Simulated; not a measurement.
All numbers below come from DFT PBE, scalar-relativistic, plane waves, PAW. Cutoff 420 eV, Γ-centred meshes of about 0.25 Å⁻¹ or finer for metals and 0.3 Å⁻¹ for insulators (2π included), Gaussian smearing. These runs have no spin polarisation.

All energies are static (0 K, no zero-point motion).

Two forms of ZrNb₂F₅ were relaxed alike.

1.

```yaml
crystal:
  lattice:
    - [-1.67020, 1.67020, 8.42768]
    - [1.67020, -1.67020, 8.42768]
    - [1.67020, 1.67020, -8.42768]
  atoms:
    - { symbol: Zr, position: [0.50000, 0.50000, 0.00000] }
    - { symbol: Nb, position: [0.19939, 0.19939, 0.00000] }
    - { symbol: Nb, position: [0.80061, 0.80061, 0.00000] }
    - { symbol: F, position: [0.60247, 0.10247, 0.50000] }
    - { symbol: F, position: [0.39753, 0.89753, 0.50000] }
    - { symbol: F, position: [0.10247, 0.60247, 0.50000] }
    - { symbol: F, position: [0.89753, 0.39753, 0.50000] }
    - { symbol: F, position: [0.00000, 0.00000, 0.00000] }
```

2.

```yaml
crystal:
  lattice:
    - [2.30402, -4.88069, 0.00000]
    - [2.30402, 4.88069, 0.00000]
    - [0.00000, 0.00000, 10.30587]
  atoms:
    - { symbol: Zr, position: [0.80256, 0.19744, 0.25000] }
    - { symbol: Zr, position: [0.19744, 0.80256, 0.75000] }
    - { symbol: Nb, position: [0.18792, 0.81208, 0.47997] }
    - { symbol: Nb, position: [0.18792, 0.81208, 0.02003] }
    - { symbol: Nb, position: [0.81208, 0.18792, 0.52003] }
    - { symbol: Nb, position: [0.81208, 0.18792, 0.97997] }
    - { symbol: F, position: [0.98358, 0.01642, 0.37851] }
    - { symbol: F, position: [0.62783, 0.37217, 0.37611] }
    - { symbol: F, position: [0.98358, 0.01642, 0.12149] }
    - { symbol: F, position: [0.62783, 0.37217, 0.12389] }
    - { symbol: F, position: [0.01642, 0.98358, 0.62149] }
    - { symbol: F, position: [0.37217, 0.62783, 0.62389] }
    - { symbol: F, position: [0.01642, 0.98358, 0.87851] }
    - { symbol: F, position: [0.37217, 0.62783, 0.87611] }
    - { symbol: F, position: [0.74282, 0.25718, 0.75000] }
    - { symbol: F, position: [0.25718, 0.74282, 0.25000] }
```

Question: Which form is favoured at zero pressure, and by what margin per atom?

Answer: Cell 1 is lower, by 116 meV/atom. Cell 1 has space group I4/mmm (No. 139), 11.8 Å³/atom and no gap on its mesh; cell 2 has space group Cmcm (No. 63), 14.5 Å³/atom and no gap. Counting F atoms around Nb and Zr (those within 1.25 times the shortest such distance or 1.15 times the sum of covalent radii, 1.27 where that leaves under three), cell 1 has Zr 12, Nb 4 and cell 2 has Zr 6, Nb 6. The denser one is the lower, and pressure would at first widen the difference. Both come from trial cells of a structure search.

In I4/mmm an odd number of electrons in the primitive cell allows no gap without spin; a larger cell or a magnetic state could open one. Cells relaxed within their symmetry can be saddle points.

Run times: of two of the runs behind this (PBE cell relaxation; inputs of 8 to 16 atoms), the shorter took 10 min of wall time and the longer 13 min, on one thread of Intel Xeon at 2.5 GHz (Skylake/Cascade Lake). Launch command: `dft run input.yaml --threads 1 --pin off --max-ram 2560MiB --backend cpu --events-out ev --progress --plain --runs-dir out`. The hosts were shared, so the times are rough. The program was a development build.
